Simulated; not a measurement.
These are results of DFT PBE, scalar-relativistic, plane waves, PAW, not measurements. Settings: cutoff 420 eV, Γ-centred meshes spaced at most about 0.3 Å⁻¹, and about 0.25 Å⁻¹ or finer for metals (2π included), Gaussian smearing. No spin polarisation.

Temperature and zero-point effects are left out.

**Question.** Order these relaxed structures of Li₃SiN₂ by energy, lowest first, with the energy over the lowest of them.
A.

```
CELL_PARAMETERS angstrom
3.05970 0.00000 0.00000
0.00000 3.05970 0.00000
0.00000 0.00000 7.11455
ATOMIC_POSITIONS crystal
Li 0.00000 0.00000 0.80239
Li 0.00000 0.00000 0.19761
Li 0.00000 0.00000 0.50000
Si 0.50000 0.50000 0.00000
N 0.50000 0.50000 0.23691
N 0.50000 0.50000 0.76309
```

B.

```
CELL_PARAMETERS angstrom
4.44276 0.00000 0.00000
-2.22138 3.84754 0.00000
0.00000 0.00000 3.14105
ATOMIC_POSITIONS crystal
Li 0.50000 0.00000 0.00000
Li 0.00000 0.50000 0.00000
Li 0.50000 0.50000 0.00000
Si 0.00000 0.00000 0.50000
N 0.66667 0.33333 0.50000
N 0.33333 0.66667 0.50000
```

C.

```
CELL_PARAMETERS angstrom
3.55165 0.00000 0.00000
0.00000 3.55165 0.00000
0.00000 0.00000 8.71912
ATOMIC_POSITIONS crystal
Li 0.50000 0.50000 0.62578
Li 0.50000 0.50000 0.37422
Li 0.50000 0.50000 0.00000
Si 0.00000 0.00000 0.50000
N 0.00000 0.50000 0.50000
N 0.50000 0.00000 0.50000
```

D.

```
CELL_PARAMETERS angstrom
4.24698 0.00000 0.00000
0.00000 4.24698 0.00000
0.00000 0.00000 3.55047
ATOMIC_POSITIONS crystal
Li 0.50000 0.50000 0.50000
Li 0.00000 0.50000 0.50000
Li 0.50000 0.00000 0.50000
Si 0.00000 0.00000 0.00000
N 0.00000 0.00000 0.50000
N 0.50000 0.50000 0.00000
```

**Answer.** C (0 meV/atom), A (88 meV/atom), D (315 meV/atom), B (446 meV/atom). Forms: C P4/mmm; A P4/mmm; D P4/mmm; B P6/mmm. Counting N atoms around Li and Si (those within 1.25 times the shortest such distance or 1.15 times the sum of covalent radii, 1.27 where that leaves under three; the shortest distance is added where it exceeds 1.18 times the sum of covalent radii; a slash parts the counts of unlike sites): C has Li 4/8 from 4.7 Å, Si 4; A has Li 4/8 from 2.9 Å, Si 2; D has Li 2, Si 2; B has Li 4, Si 6 from 2.6 Å. All come from invented guesses. The lowest form computed isn't among them: it has space group P1 (No. 1), 12.0 Å³/atom and lies 0.50 eV/atom below the best shown.

Weakly bound directions are ill-defined at this level, which has no dispersion term (P4/mmm at 18.3 Å³/atom), and this can change margins and order among such cells. In P4/mmm at 18.3 Å³/atom, P4/mmm at 11.1 Å³/atom, P4/mmm at 10.7 Å³/atom, P6/mmm an odd number of electrons in the primitive cell allows no gap without spin; a larger cell or a magnetic state could open one. Cells relaxed within their symmetry can be saddle points. Some types were kept out of the candidates beforehand, so the set may lack a known form.
